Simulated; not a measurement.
The elements of this relaxed trial crystal are hidden behind letters.

```
lattice vectors (Å)
   5.1488    0.0000    0.0000
   0.0000    3.2212    0.0000
  -0.0194    0.0000    5.6256
fractional positions
X 0.2457 0.5000 0.1587
X 0.7543 0.5000 0.8413
X 0.7430 0.0000 0.3290
X 0.2570 0.0000 0.6710
Z 0.0000 0.0000 0.0000
```

These are results of DFT PBE, scalar-relativistic, plane waves, PAW, not measurements. Plane waves to 420 eV, a 6×10×6 mesh through Γ for the 5-atom cell and 0.10 eV Gaussian smearing; no spin polarisation.

| Item | Value |
| --- | --- |
| Space group | P2/m (No. 10) |
| Conventional cell | a = 5.149 Å, b = 3.221 Å, c = 5.626 Å, β = 90.2° |
| Volume per atom | 18.66 Å³ |
| Density | 12.96 g/cm³ |
| Energy over the elements | −0.73 eV/atom |
| Gap on the 6×10×6 mesh of the 5-atom cell | 0 eV (a metal) |

Energies are uncorrected and count from the elements' standard states at the same level.

Question: X is a d-block element of period 6 and Z is a p-block element of period 2. Which elements are they?

Answer: X = Hf, Z = N, so the formula is Hf4N. Density times volume gives a mean mass of 12.96 × 18.66/1.6605 = 145.6 u per atom, and this set has 145.6 u. Among the elements that the hints allow, noble gases aside, only these give it. Around Hf on its first site lie 2 N at 2.23 Å and 12 Hf at 3.09–3.30 Å; around Hf on its second site lie 1 N at 2.28 Å and 12 Hf at 3.16–3.30 Å; around N lie 6 Hf at 2.23–2.28 Å.

These runs have no spin–orbit coupling, which can matter for Hf. Symmetry constrained the relaxation, so the result can be a saddle point.

Of two of the runs behind this (PBE cell relaxation; inputs of 5 atoms), the shorter took 11 s of wall time and the longer 1.7 min, on one thread of AMD EPYC 9R45 (Zen 5). Launch command: `dft run input.yaml --threads 1 --pin off --max-ram 2560MiB --backend cpu --events-out ev --progress --plain --runs-dir out`. The hosts were shared, so the times are rough. The program was a development build.
